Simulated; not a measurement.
A single layer of InSb after relaxation (a trial structure of the honeycomb type):

```xyz
2
Lattice="4.6446 0.0000 0.0000 -2.3223 4.0223 0.0000 0.0000 0.0000 28.0000" Properties=species:S:1:pos:R:3 pbc="T T F"
In    0.0000    2.6815   14.3902
Sb    2.3223    1.3408   13.6098
```

Level of theory: DFT PBE+D3(BJ), scalar-relativistic, plane waves, PAW. Settings: cutoff 420 eV, Γ-centred mesh 6×6×1 on the computed 2-atom cell, Gaussian smearing of 0.02 eV; no spin polarisation. The sheet is isolated along c (Coulomb cut-off).

**Question.** Predict the band gap on the sampled k points.

**Answer.** 0.76 eV.

**Question.** Predict the least direct gap.

**Answer.** 0.76 eV (the gap is direct).

**Question.** Predict the ionisation potential from the Kohn-Sham band edge.

**Answer.** 4.40 eV (top face), 5.10 eV (bottom face).

**Question.** Give the electron affinity from the Kohn-Sham band edge.

**Answer.** 3.64 eV (top face), 4.34 eV (bottom face).

**Question.** Estimate the Bader charges (e).

**Answer.** In1 0.39, Sb2 -0.39.

Spin-orbit coupling is left out, which matters for the bands of heavy elements.

Cost: 1 run of about 0.63 core-minutes, on Intel Xeon 6975P-C (Granite Rapids) (shared hosts).